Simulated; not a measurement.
# ThP in the rocksalt structure

**The experiment.** The Crystallography Open Database holds a cell as deposited of cubic ThP (space group Fm-3m), temperature not stated (1971): a = 5.832 Å, 24.80 Å³/atom.

Level of theory: DFT, r²SCAN, scalar-relativistic, no spin polarisation; plane waves to 500 eV with PAW datasets, Γ-centred 10×10×10 mesh, 0.05 eV Gaussian smearing. The datasets are the program's generated set soft_2.

```cif
data_structure
_symmetry_space_group_name_H-M 'Fm-3m'
_symmetry_Int_Tables_number 225
_cell_length_a 5.8688
_cell_length_b 5.8688
_cell_length_c 5.8688
_cell_angle_alpha 90.000
_cell_angle_beta 90.000
_cell_angle_gamma 90.000
_cell_volume 202.14
loop_
_atom_site_label
_atom_site_type_symbol
_atom_site_symmetry_multiplicity
_atom_site_Wyckoff_symbol
_atom_site_fract_x
_atom_site_fract_y
_atom_site_fract_z
_atom_site_occupancy
Th1 Th 4 b 0.50000 0.00000 0.00000 1
P1 P 4 a 0.00000 0.00000 0.00000 1
```

The start was a prototype's sites filled with these elements; the Crystallography Open Database holds the compound in this structure.

The cell above was scaled in volume, its shape and atoms being fixed by the lattice's symmetry. Energies are counted from the cell above.

Cell and atoms are those of this level's equilibrium.

```json
{"V (Å³/atom)": "24.26", "ΔE (meV/atom)": "15.7", "P (GPa)": "5.2"}
{"V (Å³/atom)": "24.76", "ΔE (meV/atom)": "3.8", "P (GPa)": "2.4"}
{"V (Å³/atom)": "25.27", "ΔE (meV/atom)": "0.0", "P (GPa)": "0.0"}
{"V (Å³/atom)": "25.77", "ΔE (meV/atom)": "3.5", "P (GPa)": "-2.2"}
{"V (Å³/atom)": "26.28", "ΔE (meV/atom)": "13.7", "P (GPa)": "-4.2"}
{"V (Å³/atom)": "27.04", "ΔE (meV/atom)": "?", "P (GPa)": "?"}
```

Task: Fill in the withheld row.

Result: ΔE (meV/atom): 39.9, P (GPa): -6.8.

Task: What do the points give for the equilibrium volume, the bulk modulus and its pressure derivative (third-order Birch–Murnaghan)?

Result: V0 = 25.27 Å³/atom, B0 = 116 GPa, B0′ = 4.2.

B0·V0 = 116.1 GPa × 25.27 Å³ = 18.30 eV/atom sets the scale: near the minimum ΔE ≈ ½ B0 V0 x², with x = V/V0 − 1, and a pressure of 1.2 GPa squeezes the volume by about 1 %. At the ends of the curve: x = −4.0 % predicts 14.7 meV/atom and the run gives 15.7; x = +7.0 % predicts 44.8 meV/atom and the run gives 39.9. Compression costs more and expansion less than the parabola says, since the crystal stiffens as it shrinks; B0′ measures that.

**Against experiment.** r²SCAN gives 5.869 Å and 25.27 Å³/atom, +1.9 % in volume (+0.6 % in length) from the database's cell. The static lattice lacks zero-point motion and thermal expansion, roughly 0.4 to 1.1 % in volume at 300 K (room temperature assumed) by Grüneisen's rule, γ·3k_BT/(B0·V0) with γ of 1 to 2.5, so this level's own overestimate is larger than the figure, nearer 2.3 to 2.9 %. Spin–orbit coupling, left out, also moves the volume of such heavy elements' compounds.

No spin–orbit coupling, a notable omission for heavy elements. The cell is a metal with an odd number of electrons, and spin polarisation wasn't tried.

Time and hardware: 6 of the runs behind this (r2SCAN single point; inputs of 2 atoms) needed 2.6 to 9.6 s of wall time each (median 2.8 s), on 2 threads (processor not recorded). The program was a development build.
